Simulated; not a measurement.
Theory: DFT PBE, scalar-relativistic, plane waves, PAW, and for the lanthanide a 4f-in-core norm-conserving potential. Settings: cutoff 630 eV, Γ-centred meshes spaced at most about 0.3 Å⁻¹, and about 0.25 Å⁻¹ or finer for metals (2π included), Gaussian smearing. No spin polarisation.

All energies are static (0 K, no zero-point motion).

Compare these two cells of DyGaH4, each relaxed at this level.

1.

```cif
data_structure
_symmetry_space_group_name_H-M 'F-43m'
_symmetry_Int_Tables_number 216
_cell_length_a 6.2421
_cell_length_b 6.2421
_cell_length_c 6.2421
_cell_angle_alpha 90.000
_cell_angle_beta 90.000
_cell_angle_gamma 90.000
_cell_volume 243.22
loop_
_atom_site_label
_atom_site_type_symbol
_atom_site_symmetry_multiplicity
_atom_site_Wyckoff_symbol
_atom_site_fract_x
_atom_site_fract_y
_atom_site_fract_z
_atom_site_occupancy
Dy1 Dy 4 a 0.00000 0.00000 0.00000 1
Ga1 Ga 4 d 0.25000 0.25000 0.75000 1
H1 H 16 e 0.37010 0.12990 0.12990 1
```

2.

```cif
data_structure
_symmetry_space_group_name_H-M 'P4/mmm'
_symmetry_Int_Tables_number 123
_cell_length_a 3.1565
_cell_length_b 3.1565
_cell_length_c 6.5936
_cell_angle_alpha 90.000
_cell_angle_beta 90.000
_cell_angle_gamma 90.000
_cell_volume 65.70
loop_
_atom_site_label
_atom_site_type_symbol
_atom_site_symmetry_multiplicity
_atom_site_Wyckoff_symbol
_atom_site_fract_x
_atom_site_fract_y
_atom_site_fract_z
_atom_site_occupancy
Dy1 Dy 1 d 0.50000 0.50000 0.50000 1
Ga1 Ga 1 c 0.50000 0.50000 0.00000 1
H1 H 2 g 0.00000 0.00000 0.66255 1
H2 H 1 b 0.00000 0.00000 0.50000 1
H3 H 1 a 0.00000 0.00000 0.00000 1
```

Question: Which form is favoured at zero pressure, and by what margin per atom?

Answer: Cell 2 is lower, by 94 meV/atom. Cell 1 has space group F-43m (No. 216), 10.1 Å³/atom and no gap on its mesh; cell 2 has space group P4/mmm (No. 123), 10.9 Å³/atom and no gap. Counting H atoms around Dy and Ga (those within 1.25 times the shortest such distance or 1.15 times the sum of covalent radii, 1.27 where that leaves under three; a plus sign parts nearer from farther groups; the shortest distance is added where it exceeds 1.18 times the sum of covalent radii), cell 1 has Dy 12, Ga 12 from 2.6 Å and cell 2 has Dy 4+8, Ga 4 from 2.2 Å. The lower one is the more open, so pressure narrows the difference. Even the lower one lies +0.32 eV/atom against the reference forms of the elements (uncorrected), so neither is stable at this level. Both come from invented guesses. The lowest form computed isn't among them: it has space group P6/mmm (No. 191), 10.4 Å³/atom and lies 286 meV/atom below the best shown.

With hydrogen, zero-point motion can shift such differences by 10 meV/atom or more. Cells relaxed within their symmetry can be saddle points. Some candidate types were left out of the draw beforehand, so a known form may be missing.

The lanthanide is trivalent by construction, without f bands, f moments or other valences.
